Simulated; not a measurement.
Method: DFT PBE, scalar-relativistic, plane waves, PAW. Settings: cutoff 420 eV, Γ-centred meshes spaced at most about 0.3 Å⁻¹, and about 0.25 Å⁻¹ or finer for metals (2π included), Gaussian smearing. No spin polarisation.

All energies are static (0 K, no zero-point motion).

Two forms of LiSi₂N₂ were relaxed alike.

A.

```yaml
crystal:
  lattice:
    - [2.89485, 0.00000, 0.00000]
    - [-1.44742, 2.50701, 0.00000]
    - [0.00000, 0.00000, 9.45939]
  atoms:
    - { symbol: Li, position: [0.00000, 0.00000, 0.00000] }
    - { symbol: Si, position: [0.33333, 0.66667, 0.24519] }
    - { symbol: Si, position: [0.66667, 0.33333, 0.75481] }
    - { symbol: N, position: [0.33333, 0.66667, 0.69040] }
    - { symbol: N, position: [0.66667, 0.33333, 0.30960] }
```

B.

```yaml
crystal:
  lattice:
    - [4.93299, 0.00000, 0.00000]
    - [0.00000, 2.88680, 0.00000]
    - [-0.20980, 0.00000, 8.53387]
  atoms:
    - { symbol: Li, position: [0.46713, 0.50000, 0.02631] }
    - { symbol: Li, position: [0.01530, 0.00000, 0.00520] }
    - { symbol: Si, position: [0.82060, 0.50000, 0.27810] }
    - { symbol: Si, position: [0.32178, 0.00000, 0.27415] }
    - { symbol: Si, position: [0.67537, 0.00000, 0.59949] }
    - { symbol: Si, position: [0.18235, 0.50000, 0.74839] }
    - { symbol: N, position: [0.84548, 0.50000, 0.65562] }
    - { symbol: N, position: [0.35442, 0.00000, 0.67652] }
    - { symbol: N, position: [0.65932, 0.00000, 0.38292] }
    - { symbol: N, position: [0.15824, 0.50000, 0.35330] }
```

Question: Which would you expect to be lower, and how large is the difference?

Answer: B is lower, by 241 meV/atom. A has space group P-3m1 (No. 164), 13.7 Å³/atom and no gap on its mesh; B has space group Pm (No. 6), 12.2 Å³/atom and a gap of 0.19 eV. The shortest distance is 1.78 Å (Si–N) in A and 1.73 Å (Si–N) in B. In A, Li is surrounded by 6 Si at 2.86 Å and 6 Li at 2.89 Å; Si is surrounded by 3 N at 1.78 Å and 3 Li at 2.86 Å; around N lie 3 Si at 1.78 Å. In B, Li on its first site has 2 Li at 2.66 Å, 4 Si at 2.67–2.73 Å, 2 Li at 2.89 Å and 2 Li at 3.07 Å; Si on its first site has 1 N at 1.77 Å, 2 N at 1.88 Å, 1 Li at 2.73 Å, 6 Si at 2.85–2.89 Å and 2 Li at 2.92 Å; around N on its first site lie 3 Si at 1.73–1.82 Å, 9 N at 2.83–3.04 Å, 1 Si at 3.22 Å, 3 Si at 3.38–3.41 Å and 2 Li at 3.40 Å; 7 more sites not described. Origin: A, invented; B, invented, then shaken at random and relaxed again. Shaken at random and relaxed again, A falls into B, 241 meV/atom lower, so it is a saddle point or a shallow minimum.

No dispersion correction is applied, so the spacing and binding between layers, chains or molecules are poorly described (P-3m1), and this can change margins and order among such cells. Kohn–Sham gaps at this level usually fall short of measured ones. In P-3m1 an odd number of electrons in the primitive cell allows no gap without spin; a larger cell or a magnetic state could open one. Cells without such a test can be saddle points.
